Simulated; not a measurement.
What does the program print for the nuclei with this input?

The cell is a COD entry, its atoms then relaxed with PBE in this cell.

```yaml
crystal:
  lattice:
    - [0.0, 4.875, 6.145]
    - [2.925, 0.0, 6.145]
    - [2.925, 4.875, 0.0]
  atoms:
    - { symbol: Na, position: [0.6841905451, 0.3158094549, 0.6841905451] }
    - { symbol: Na, position: [0.3158094549, 0.6841905451, 0.3158094549] }
    - { symbol: Na, position: [0.5658094549, 0.9341905451, 0.5658094549] }
    - { symbol: Na, position: [0.9341905451, 0.5658094549, 0.9341905451] }
    - { symbol: S, position: [0.0, 0.0, 0.0] }
    - { symbol: S, position: [0.25, 0.25, 0.25] }
    - { symbol: O, position: [0.9883284604, 0.8743480115, 0.8303934056] }
    - { symbol: O, position: [0.8303934056, 0.3069301225, 0.9883284604] }
    - { symbol: O, position: [0.3069301225, 0.8303934056, 0.8743480115] }
    - { symbol: O, position: [0.8743480115, 0.9883284604, 0.3069301225] }
    - { symbol: O, position: [0.2616715396, 0.3756519885, 0.4196065944] }
    - { symbol: O, position: [0.4196065944, 0.9430698775, 0.2616715396] }
    - { symbol: O, position: [0.9430698775, 0.4196065944, 0.3756519885] }
    - { symbol: O, position: [0.3756519885, 0.2616715396, 0.9430698775] }
kpoints:
  mp_grid: { grid: [5, 5, 5] }
scf:
  occupations: { method: fermi_dirac, width: 0.02 }
hamiltonian:
  xc: r2scan
  pseudopotentials: { kind: paw, frozen_core: stored }
output:
  forces: true
  stress: true
  populations: true
  efg: { quadrupole_moments_barn: { Na: 0.104, S: -0.0694, O: -0.02558 } }
  write_density: true
  write_potential: true
  elf: true
  volumetric_format: npy
```

```sh
dft run input.yaml --threads 1 --pin off --max-ram 3072MiB --backend cpu --events-out ev --progress --plain --runs-dir out
```

Of the output, the block on the nuclei alone is shown; the set-up, the SCF iterations, energies, forces and stress are cut. One atom of each set with nearly equal values is shown.

```
--- PAW observables at the nuclei: V_zz in 10²¹ V/m², potentials from the cell's mean, atoms counted from 1 ---
  atom   1  Na V_zz =    -1.171016   η = 0.6460   by run symmetry: allowed   C_q = -2.9448 MHz
            electrostatic potential = -978.149624 V   contact ρ = none
  atom   5  S  V_zz =    +0.319578   η = 0.3679   by run symmetry: allowed   C_q = -0.5363 MHz
            electrostatic potential = -1622.801790 V   contact ρ = none
  atom   7  O  V_zz =   +14.487235   η = 0.0997   by run symmetry: allowed   C_q = -8.9607 MHz
            electrostatic potential = -619.062296 V   contact ρ = none
```

The run took 17 s of wall time (17 s of CPU time) and 1.2 GiB at its peak, on 1 thread of AMD EPYC 9R45 (Zen 5) (x86_64; 16 cores open to the job, memory cap 3.0 GiB, no GPU), a shared host with a load of 0.2 a core.

The largest force is 0.7 eV/Å, so the atoms aren't at the calculated equilibrium and relaxing them would move these values.
